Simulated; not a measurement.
Two states of Ti₂CS

```
CELL_PARAMETERS angstrom
1.58678 2.71283 -0.04692
-1.65077 2.74977 -0.03872
-0.02861 -0.17251 11.22449
ATOMIC_POSITIONS crystal
Ti 0.33606 0.27975 0.10778
Ti 0.64719 0.66396 0.59685
Ti 0.34541 0.33525 0.39974
Ti 0.62752 0.67300 0.90030
C 0.05446 0.99968 0.00454
C 0.95919 0.05041 0.49959
S 0.64475 0.61789 0.26492
S 0.32879 0.33615 0.74770
```

Single point with r2SCAN, with U_eff = 6.73 eV on Ti d (all-electron-ortho-atomic projectors). Cutoff 500 eV, PAW datasets, 6×6×2 (shifted by 0.5, 0, 0.5 steps) k mesh, gaussian filling (width 0.0856 eV).

State A: Ti1 up, Ti2 down, Ti3 up, Ti4 down (collinear spin). State B: Ti1 up, Ti2 up, Ti3 up, Ti4 up (collinear spin).

Problem. Compare the two self-consistent states.

Solution. They are level within 1 meV an atom.

| state | free energy (meV/atom) | largest moment in a small sphere (μB) | net moment (μB/cell) | gap on mesh (eV) | pressure (GPa) | largest force (eV/Å) |
| --- | --- | --- | --- | --- | --- | --- |
| A | 0.8 | 0.73 | 0.00 | 1.34 | 37.8 | 3.59 |
| B | 0.0 | 0.77 | 4.00 | 1.41 | 38.0 | 3.52 |

Origin: a strained cell with displaced atoms, so it need not be a known compound. Caveats: an odd or shifted mesh can miss the band edges, so this level's true gap may be smaller; atoms or cell far from equilibrium.

Of two timed runs behind this (inputs of 8 atoms), the shorter took 5.3 min of wall time and the longer 6.3 min, on one thread (processor not recorded). The program was a development build.
